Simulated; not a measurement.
Ti$_{2}$CS: reading a single point

```yaml
crystal:
  lattice:
    - [1.64955, 2.71664, 0.03650]
    - [-1.58876, 2.68154, 0.04382]
    - [-0.02554, 0.16181, 11.07469]
  atoms:
    - { symbol: Ti, position: [0.38432, 0.23858, 0.08986] }
    - { symbol: Ti, position: [0.65309, 0.68610, 0.59604] }
    - { symbol: Ti, position: [0.28544, 0.38977, 0.39097] }
    - { symbol: Ti, position: [0.74456, 0.62567, 0.90577] }
    - { symbol: C, position: [0.94618, 0.00964, 0.99513] }
    - { symbol: C, position: [0.95896, 0.03012, 0.51170] }
    - { symbol: S, position: [0.62326, 0.72264, 0.22747] }
    - { symbol: S, position: [0.27925, 0.32144, 0.74512] }
```

Method: r2SCAN, collinear spin; PAW, plane waves to 500 eV, 6×7×2 Γ-centred mesh, gaussian occupations (width 0.0752 eV), atoms fixed.

The state carries no moments; the state need not be the lowest.

**Stress.** The pressure is 18.6 GPa (compression positive), so with the atoms held at these fractions the cell would first expand; the forces are large, so a full relaxation may end otherwise. The principal stresses 9.9, 15.9, 30.1 GPa differ, so its shape would change too.
**Charges.** Bader charges in e: Ti +1.56 to +1.69, C -2.00 to -1.92, S -1.27 to -1.22. In the mean Ti gives up most and C takes most.
**Electronic structure.** It is a metal, with about 1.6 states/eV a cell as the mean within 0.25 eV of the Fermi level, mostly Ti d (89 %).
**Contacts.** Ti–C at 1.89 Å: least valence density 0.88 e/Å³ and ELF 0.36 there. Both are smooth PAW fields, read partly inside the augmentation spheres.

Origin: a strained cell with displaced atoms, so it need not be a known compound. Caveats: the input typed no starting moments; the k mesh is coarse if the cell is a metal; atoms or cell far from equilibrium.

Cost: the run behind this (8 atoms in its input) took 99 s of wall time on one thread (processor not recorded). The program was a development build.
